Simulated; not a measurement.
A crystal relaxed with r2SCAN has space group Imm2 (No. 44) and a = 3.399 Å, b = 10.252 Å, c = 4.845 Å.

```json
{"atom": "Ga", "site": "2a", "x": "0.0000", "y": "0.0000", "z": "0.0023"}
{"atom": "Xx", "site": "2b", "x": "0.5000", "y": "0.0000", "z": "0.7845"}
{"atom": "In", "site": "4d", "x": "0.5000", "y": "0.1637", "z": "0.5009"}
{"atom": "Xx", "site": "4d", "x": "0.0000", "y": "0.1559", "z": "0.2307"}
```

r2SCAN gives a direct gap of 0.35 eV at Γ. With HSE06 the gap is 1.03 eV and direct, at Γ. Meshes: r2SCAN 10×10×10, HSE06 6×6×6.

Q: Which element is Xx?
A. Sb
B. N
C. P
D. As

A: B. Xx is N: In₂GaN₃, ordered on the zincblende lattice (Imm2) with 6 atoms a cell. Ga has 4 N at 1.94–2.00 Å; N has 2 Ga at 2.00 Å and 2 In at 2.17 Å; In has 4 N at 2.15–2.17 Å; N has 1 Ga at 1.94 Å and 3 In at 2.15–2.16 Å.

No spin polarisation. The prototype was imposed, so other structures may be more stable.

No spin-orbit coupling is included; it can move band edges with weight on the heavy atoms by tenths of an eV.

Time and hardware: 5 timed runs behind this (inputs of 6 atoms) took 20 s to 2.3 min of wall time each (median 86 s), on 2 threads of AMD EPYC 7R13 (Zen 3), plus one NVIDIA H100 GPU for one of the runs. The hosts were shared, and the program was a development build.
